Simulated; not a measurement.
The calculation used an electronic-structure code, DFT PBE, scalar-relativistic, plane waves, PAW. All cells share a 420 eV cutoff and Γ-centred k meshes spaced about 0.3 Å⁻¹ or finer (0.25 for metals, 2π included). No spin polarisation in the final relaxations.

These are static total energies at zero pressure. All come from trial cells, and lower structures may exist.

Task: These unrelaxed guesses for Nb₅N are each relaxed within their symmetry. Order them by the energy at which they end, lowest first.
A.

```
Nb N
1.0
     3.08000    0.00000    0.00000
    -1.54000    2.66736    0.00000
     0.00000    0.00000   11.00000
Nb N
5 1
Cartesian
  0.0000 1.7782 1.1880
  1.5400 0.8891 9.8120
  1.5400 0.8891 3.3220
  0.0000 1.7782 7.6780
  0.0000 0.0000 5.5000
  0.0000 0.0000 0.0000
```

B.

```
Nb N
1.0
    -3.30000    3.30000    2.07500
     3.30000   -3.30000    2.07500
     3.30000    3.30000   -2.07500
Nb N
5 1
Direct
  0.00000 0.00000 0.00000
  0.20000 0.60000 0.80000
  0.40000 0.20000 0.60000
  0.80000 0.40000 0.20000
  0.60000 0.80000 0.40000
  0.50000 0.50000 0.00000
```

C.

```
Nb N
1.0
    -1.60000    1.60000    8.80000
     1.60000   -1.60000    8.80000
     1.60000    1.60000   -8.80000
Nb N
5 1
Direct
  0.87600 0.87600 0.00000
  0.12400 0.12400 0.00000
  0.50000 0.50000 0.00000
  0.29200 0.29200 0.00000
  0.70800 0.70800 0.00000
  0.00000 0.00000 0.00000
```

D.

```
Nb N
1.0
     3.20000    0.00000    0.00000
     0.00000    3.20000    0.00000
     0.00000    0.00000   17.60000
Nb N
10 2
Direct
  0.00000 0.50000 0.18200
  0.00000 0.50000 0.93800
  0.50000 0.00000 0.81800
  0.50000 0.00000 0.06200
  0.00000 0.50000 0.73200
  0.50000 0.00000 0.26800
  0.00000 0.50000 0.36000
  0.50000 0.00000 0.64000
  0.00000 0.50000 0.54700
  0.50000 0.00000 0.45300
  0.00000 0.50000 0.06200
  0.50000 0.00000 0.93800
```

Result: C (ends in I4/mmm, 0 meV/atom), D (ends in P4/nmm, 46 meV/atom), B (ends in I4/m, 87 meV/atom), A (ends in P-3m1, 131 meV/atom).

With atoms moved at random, I4/mmm came back. Without a clear test, and held by symmetry: P4/nmm, I4/m and P-3m1.

Some structure types and database cells were kept out of the candidates from the start, so a known form may be missing.

Timing: 8 of the runs behind this (PBE cell relaxation; inputs of 6 to 12 atoms) took 18 s to 4.6 min of wall time each (median 81 s), on one thread of Arm Neoverse V1. Launch command: `dft run input.yaml --threads 1 --pin off --max-ram 2560MiB --backend cpu --events-out ev --progress --plain --runs-dir out`. The hosts were shared, and the program was a development build.
